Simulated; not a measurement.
All numbers below come from an electronic-structure code, DFT PBE, scalar-relativistic, plane waves, PAW. All cells share a 420 eV cutoff and Γ-centred k meshes spaced at most about 0.3 Å⁻¹ (2π included). No spin polarisation.

Energies over the elements count from the elements' standard structures at the same level, with no fitted energy shifts.

Temperature and zero-point effects are left out. Only the structures computed here compete, so a lower one can exist. Kohn–Sham gaps at this level usually fall short of measured ones. The reference form of S is held partly by dispersion forces, which this level lacks.

A search for Be₃CdS₄ gave 5 distinct relaxed structures. Coordination counts S atoms around Be and Cd (those within 1.25 times the shortest such distance or 1.15 times the sum of covalent radii, 1.27 where that leaves under three). Cells relaxed within their symmetry can be saddle points.

Q: What is the best candidate for Be₃CdS₄?

A: The one with Be and Cd ordered on wurtzite sites, space group Pmn2_1 (No. 31), reached from: a cell proposed by chemical analogy. It has a = 7.262 Å, b = 6.250 Å, c = 5.945 Å, 16.9 Å³/atom, a gap of 3.22 eV on the mesh. Be on a site of symmetry m has 4 S at 2.10–2.16 Å; around Be on a site of symmetry 1 lie 4 S at 2.11–2.19 Å; Cd has 4 S at 2.51–2.52 Å; S on a site of symmetry m has 3 Be at 2.14–2.15 Å and 1 Cd at 2.52 Å; 2 more sites not described. Its energy over the elements is −0.914 eV/atom. Whether it is stable depends on the other phases of the system, which aren't compared here. An observed structure of this formula, if there is one, may be missing.

```cif
data_structure
_symmetry_space_group_name_H-M 'P 1'
_symmetry_Int_Tables_number 1
_cell_length_a 7.2617
_cell_length_b 6.2497
_cell_length_c 5.9446
_cell_angle_alpha 90.000
_cell_angle_beta 90.000
_cell_angle_gamma 90.000
_cell_volume 269.79
loop_
_atom_site_label
_atom_site_type_symbol
_atom_site_fract_x
_atom_site_fract_y
_atom_site_fract_z
_atom_site_occupancy
Be1 Be 0.50000 0.81517 0.99951 1
Be2 Be 0.74951 0.33926 0.99921 1
Be3 Be 0.25049 0.33926 0.99921 1
Be4 Be 0.00000 0.18483 0.49951 1
Be5 Be 0.24951 0.66074 0.49921 1
Be6 Be 0.75049 0.66074 0.49921 1
Cd1 Cd 0.50000 0.16168 0.50437 1
Cd2 Cd 0.00000 0.83832 0.00437 1
S1 S 0.50000 0.78358 0.35755 1
S2 S 0.77848 0.35284 0.35673 1
S3 S 0.22152 0.35284 0.35673 1
S4 S 0.50000 0.15400 0.92669 1
S5 S 0.00000 0.21643 0.85755 1
S6 S 0.27847 0.64716 0.85673 1
S7 S 0.72152 0.64716 0.85673 1
S8 S 0.00000 0.84600 0.42669 1
```

Q: How much higher is the P-4m2 structure with 16.9 Å³/atom and coordination Be 4, Cd 4 (reached from: a cell proposed by chemical analogy)?

A: 16 meV/atom. Its gap on the mesh is 2.83 eV.

Q: How much higher is the P3m1 structure with 17.0 Å³/atom and coordination Be 4, Cd 4 (reached from: MnZn3S4 type (P3m1))?

A: 67 meV/atom. Its gap on the mesh is 1.92 eV.
